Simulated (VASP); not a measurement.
The system is SnS.

```
Sn S
1.0
     2.28523   -2.75952    0.00000
     2.28523    2.75952    0.00000
     0.00000    0.00000    3.61376
Sn S
1 1
Cartesian
  0.0000 0.0000 0.0000
  2.2852 0.0000 1.8069
```

The cell was built by a generator and needn't be a form met in nature.

Base run:

```yaml
Program: VASP 6.6.1
Functional: BLYP
Potentials_or_basis: VASP PAW PBE potentials, release 64 (Sn_d, S)
Cutoff: 520 eV
k_mesh: 8 × 8 × 7
Occupations: fermi-dirac, width 0.05 eV
Spin: no spin polarisation
```

Its results: pressure 5.6 GPa.

The run is repeated on the same cell with these changes: functional from BLYP to revPBE; further incar settings from ALGO = Normal; EDIFF = 1e-06 to ALGO = Normal; EDIFF = 1e-06; NBANDS = 17. What comes out?

Pressure 1.6 GPa.

Caveats: the PAW data sets were made with another functional, which shifts forces and pressure a little.

Wall time of the runs with 2 atoms in the input: BLYP band structure, 43 s; revPBE band structure, 48 s. They ran on one MPI rank of Intel Xeon 6975P-C (Granite Rapids). The times give a sense of scale, and aren't a controlled comparison. The hosts were shared, so the times are rough.
